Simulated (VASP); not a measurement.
# Bi₂Se₃: electric field gradients, 5 variants

Bi₂Se₃, R-3m (no. 166), 5 atoms in the cell. PBE, electric field gradients; PAW potentials Bi_d, Se (PBE set).

| Cell | Vzz of Se (V/Å²) | Vzz of Bi (V/Å²) |
|---|---|---|
| strain = -0.02 | -26.59 | 3.50 |
| strain = -0.01 | -22.34 | 5.67 |
| as given | -17.96 | 7.71 |
| strain = 0.01 | -13.46 | 9.66 |
| strain = 0.02 | -8.86 | 11.52 |

Limits: The Se sites differ; the column shows the first in the POSCAR; spin-orbit coupling is left out, which can matter next to heavy atoms; the strain is along z alone, with the lattice in the plane and the fractional coordinates held.

## Input of the first row

INCAR:
```
SYSTEM = Bi2Se3
  GGA = PE
  PREC = Accurate
  ENCUT = 400
  EDIFF = 1E-7
  LREAL = .False.
  LASPH = .True.
  ALGO = Normal
  NELM = 120
  LWAVE = .False.
  LCHARG = .False.
  ISMEAR = 0
  SIGMA = 0.02
  KPAR = 4
  LEFG = .True.
  QUAD_EFG = -516 0
```

KPOINTS:
```
k-points
0
Gamma
  7 7 7
```

POSCAR:
```
Bi2Se3
1.0
    2.0715000000      1.1959810826      9.3544266666
   -2.0715000000      1.1959810826      9.3544266666
    0.0000000000     -2.3919621653      9.3544266666
Bi Se
2 3
Direct
    0.5992000000      0.5992000000      0.5992000000
    0.4008000000      0.4008000000      0.4008000000
    0.7883000000      0.7883000000      0.7883000000
    0.2117000000      0.2117000000      0.2117000000
    0.0000000000      0.0000000000      0.0000000000
```

Commands:
```
cat potpaw_PBE.64/Bi_d/POTCAR potpaw_PBE.64/Se/POTCAR > POTCAR
mpirun -np 4 vasp_std > vasp.out
```

VASP 6.6.1 took 346 s on 4 cores (AMD EPYC 7571), a shared host.
